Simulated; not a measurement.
Level of theory: DFT PBE, scalar-relativistic, plane waves, PAW. The screen uses 420 eV, coarse Γ-centred meshes (up to 0.6 Å⁻¹ on the start cell), Gaussian smearing of 0.2 eV, tolerances of 0.08 eV/Å and 0.8 GPa and 16 steps at most, with the symmetry of each start kept. Magnetic atoms start with parallel moments. Energies are free energies per atom, good to about 0.1 eV/atom between metallic cells, end volumes are rough, and groups of ends are read at 0.1 Å.

Two trial cells of GaCo, not yet relaxed:

A.

```
Ga Co
1.0
     2.99111    0.00000    0.00000
    -1.49555    2.59038    0.00000
     0.00000    0.00000    4.71670
Ga Co
1 1
Cartesian
  0.0000 1.7269 0.0000
  1.4956 0.8635 2.3584
```

B.

```
Ga Co
1.0
     3.84415    0.00000    0.00000
    -1.92207    3.32913    0.00000
     0.00000    0.00000    4.82979
Ga Co
2 2
Direct
  0.00000 0.00000 0.23743
  0.00000 0.00000 0.76257
  0.33333 0.66667 0.50000
  0.66667 0.33333 0.50000
```

Task: Does the order of the two change on relaxation?

Result: As given, B is lower by 0.28 eV/atom. Relaxed, A is lower by 0.28 eV/atom, so the order turns round. A goes from P-6m2 at 18.3 Å³/atom to P-6m2 at 12.7 Å³/atom and gains 0.62 eV/atom. B goes from P6/mmm at 15.5 Å³/atom to P6/mmm at 16.8 Å³/atom and gains 0.06 eV/atom. The closest pair in A goes from Ga–Co at 2.92 Å to Ga–Co at 2.48 Å. The closest pair in B goes from Co–Co at 2.22 Å to Co–Co at 2.23 Å. At the end: counting all near atoms (those within 1.25 times the shortest distance at each site; a plus sign parts nearer from farther groups), A has Ga 6+6, Co 6+6 and B has Ga 8, Co 3+6.

Other magnetic orders may lie lower.

Run times: of two of the runs behind this (PBE cell relaxation; inputs of 2 to 4 atoms), the shorter took 37 s of wall time and the longer 48 s, on one thread of Arm Neoverse V1. Launch command: `dft run input.yaml --threads 1 --pin off --max-ram 2560MiB --backend cpu --events-out ev --progress --plain --runs-dir out`. The hosts were shared, and the program was a development build.
